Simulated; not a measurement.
Here is an unrelaxed guess for Al₂GaSb₃.

```xyz
6
Lattice="4.0419 0.0000 0.0000 -2.0209 3.5004 0.0000 0.0000 0.0000 9.9006" Properties=species:S:1:pos:R:3 pbc="T T T"
Al    0.0000    0.0000    2.4751
Al    2.0209    1.1668    5.7753
Ga    0.0000    2.3336    9.0755
Sb    0.0000    0.0000    0.0000
Sb    2.0209    1.1668    3.3002
Sb    0.0000    2.3336    6.6004
```

All numbers below come from DFT PBE, scalar-relativistic, plane waves, PAW. Plane waves to 420 eV, a k mesh through Γ of 6×6×2 on the computed 6-atom cell and Gaussian smearing (0.10 eV); no spin polarisation.

The zero of energy is the elements' standard structures at the same level; no fitted shifts are applied.

Question: Estimate its pressure, forces and energy as it stands.

Answer: The pressure is 21.5 GPa (the mean over three directions, positive in compression), the largest force is 0.06 eV/Å, and the energy is +0.20 eV/atom against the elements. The shortest distance is 2.48 Å.

Question: How much does it gain on relaxing, and where does it end?

Answer: Relaxing gains about 0.37 eV/atom in 11 ionic steps and ends at −0.169 eV/atom on the finer mesh. The symmetry stays P3m1 (No. 156). The volume per atom grows by 28.9 %, from 23.3 to 30.1 Å³. The shortest distance goes from 2.48 Å (Al–Sb and Ga–Sb) to 2.69 Å (Ga–Sb). Conventional cell: a = 4.400 Å, c = 10.775 Å. Around Al on its first site lie 4 Sb at 2.69 Å; around Ga lie 4 Sb at 2.69 Å; Sb on its first site is surrounded by 3 Ga at 2.69 Å and 1 Al at 2.69 Å; 3 more sites not described.

The last run used a 12×12×4 mesh (in the run's order of axes) for its 6-atom cell and Gaussian smearing of 0.02 eV. Spin–orbit coupling, which can matter for Sb, is left out. The relaxation can't lower the symmetry of the start. Symmetry constrained the relaxation, so the result can be a saddle point.

Wall times with 6 atoms in the input, where recorded: PBE single point, 3.5 s; PBE cell relaxation (2 runs), 27 to 82 s each. They ran on one thread of Intel Xeon 6975P-C (Granite Rapids). Launch command: `dft run input.yaml --threads 1 --pin off --max-ram 2560MiB --backend cpu --events-out ev --progress --plain --runs-dir out`. Each time covers all that its run computed. The hosts were shared, so the times are rough. The program was a development build.
